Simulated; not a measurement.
## Forms of SnGe₂: one energy to predict

Theory: DFT PBE, scalar-relativistic, plane waves, PAW. All cells share a 420 eV cutoff and Γ-centred k meshes spaced at most about 0.3 Å⁻¹ (about 0.25 or finer for metals, 2π included). No spin polarisation.

All energies are static (0 K, no zero-point motion). Rows are sorted by volume; energies count from the lowest form computed. Coordination counts Ge atoms around Sn (those within 1.25 times the shortest such distance or 1.15 times the sum of covalent radii; a plus sign parts nearer from farther groups; the shortest distance is added where it is long for a bond). The table shows 7 of 8 forms computed.

| row | form | source | atoms | coordination | V (Å³/atom) | gap on mesh (eV) | ΔE (meV/atom) |
| --- | --- | --- | --- | --- | --- | --- | --- |
| 1 | P6/mmm | invented | 3 | Sn 12 from 3.3 Å | 22.2 | 0 | 208 |
| 2 | I4_1/amd | invented | 6 | Sn 4+2 | 22.3 | 0 | 135 |
| 3 | R-3m | invented | 3 | Sn 8 | 22.3 | 0 | 154 |
| 4 | P-3m1 | invented | 3 | Sn 6 | 23.1 | 0 | 118 |
| 5 | Imma | invented | 6 | Sn 2 | 27.9 | 0 | ? |
| 6 | P-3m1 | invented | 6 | Sn 3 | 28.0 | 0 | 0 |
| 7 | P-3m1 | invented | 6 | Sn 1 | 28.1 | 0 | 51 |

The cell of row 5:

```cif
data_structure
_symmetry_space_group_name_H-M 'Imma'
_symmetry_Int_Tables_number 74
_cell_length_a 4.2594
_cell_length_b 12.8906
_cell_length_c 6.0922
_cell_angle_alpha 90.000
_cell_angle_beta 90.000
_cell_angle_gamma 90.000
_cell_volume 334.50
loop_
_atom_site_label
_atom_site_type_symbol
_atom_site_symmetry_multiplicity
_atom_site_Wyckoff_symbol
_atom_site_fract_x
_atom_site_fract_y
_atom_site_fract_z
_atom_site_occupancy
Sn1 Sn 4 e 0.00000 0.25000 0.90078 1
Ge1 Ge 8 h 0.00000 0.42663 0.13508 1
```

Problem. How far above the lowest form does the open row lie?

Solution. 10 meV/atom, which puts it above row 6 and below row 7. Counting Ge atoms around Sn, row 5 has Sn 2 and the lowest form (row 6) has Sn 3.

An observed structure of this formula, if there is one, may be missing.

For metals, differences of a few meV/atom aren't resolved. The zero gap of P-3m1 at 28.0 Å³/atom, Imma, P-3m1 at 28.1 Å³/atom may come from the functional, which often closes small gaps. Cells relaxed within their symmetry can be saddle points. Some candidate types were left out of the draw beforehand, so a known form may be missing.
